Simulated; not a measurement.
Cs₂S₃: rattling a relaxed structure

The structure comes from a generated guess, relaxed at this level; another structure or a mixture of phases may lie lower.

Theory: DFT PBE, scalar-relativistic, plane waves, PAW. Plane waves to 420 eV, a k mesh through Γ of 4×4×4 on the computed 5-atom cell and Gaussian smearing (0.02 eV); no spin polarisation.

The cell below (5 atoms, space group Amm2 (No. 38)) is relaxed within its symmetry.

```cif
data_structure
_symmetry_space_group_name_H-M 'P 1'
_symmetry_Int_Tables_number 1
_cell_length_a 6.3496
_cell_length_b 6.4907
_cell_length_c 6.4907
_cell_angle_alpha 100.345
_cell_angle_beta 90.000
_cell_angle_gamma 90.000
_cell_volume 263.16
loop_
_atom_site_label
_atom_site_type_symbol
_atom_site_fract_x
_atom_site_fract_y
_atom_site_fract_z
_atom_site_occupancy
Cs1 Cs 0.50000 0.11727 0.11727 1
Cs2 Cs 0.00000 0.70496 0.70496 1
S1 S 0.50000 0.90492 0.57054 1
S2 S 0.50000 0.57054 0.90492 1
S3 S 0.50000 0.58642 0.58642 1
```

For the test a repeat of it with 10 atoms (edges 6.35, 6.49, 12.98 Å) was strained at random (σ = 1.5 % a component), the atoms were moved at random (σ = 0.15 Å), and all was relaxed again on a coarse 2×2×1 mesh (in the run’s order of axes) with 0.10 eV smearing, with no symmetry imposed.

Task: Does it come back?

Result: It doesn't return. The energy falls by 50 meV/atom on that mesh, the volume changes by -27.1 %, and the end has space group C2 (No. 5) at a loose tolerance. Relaxed again on a 6×6×6 mesh with 0.02 eV smearing, the new structure lies 55 meV/atom below the first (mesh in the axes of the run's cell; the cell below is made exact in the group named). Space group Cm (No. 8), monoclinic, a = 9.934 Å, b = 7.957 Å, c = 6.034 Å, β = 127.0°. Cs on its first site has 1 S at 3.49 Å, 6 S at 3.70–3.83 Å, 4 Cs at 4.13–4.14 Å and 1 S at 4.44 Å; Cs on its second site is surrounded by 6 S at 3.42–3.52 Å, 4 Cs at 4.13–4.14 Å and 2 S at 4.17 Å; around S on a site of symmetry 1 lie 1 S at 2.10 Å, 1 S at 3.49 Å and 5 Cs at 3.51–3.83 Å; around S on a site of symmetry m lie 2 S at 2.10 Å, 3 Cs at 3.42–3.49 Å and 3 Cs at 4.44–4.62 Å.

Space group Cm (No. 8). a = 9.934 Å, b = 7.957 Å, c = 6.034 Å, α = 90.00°, β = 127.04°, γ = 90.00°
```json
{"atom": "Cs", "site": "2a", "symmetry": "m", "x": "0.6247", "y": "0.5000", "z": "0.6221"}
{"atom": "Cs", "site": "2a", "symmetry": "m", "x": "0.2692", "y": "0.5000", "z": "0.7693"}
{"atom": "S", "site": "4b", "symmetry": "1", "x": "0.2125", "y": "0.2808", "z": "0.2118"}
{"atom": "S", "site": "2a", "symmetry": "m", "x": "0.0651", "y": "0.5000", "z": "0.0679"}
```

Wall time of the runs, where recorded: PBE single point (10 atoms), 5 s; PBE cell relaxation (3 runs, 5 to 10 atoms), 19 s to 4 min each. They ran on one thread of Intel Xeon Platinum 8488C (Sapphire Rapids). Launch command: `dft run input.yaml --threads 1 --pin off --max-ram 2560MiB --backend cpu --events-out ev --progress --plain --runs-dir out`. This isn't a like-for-like benchmark. The hosts were shared with other jobs. The program was a development build.
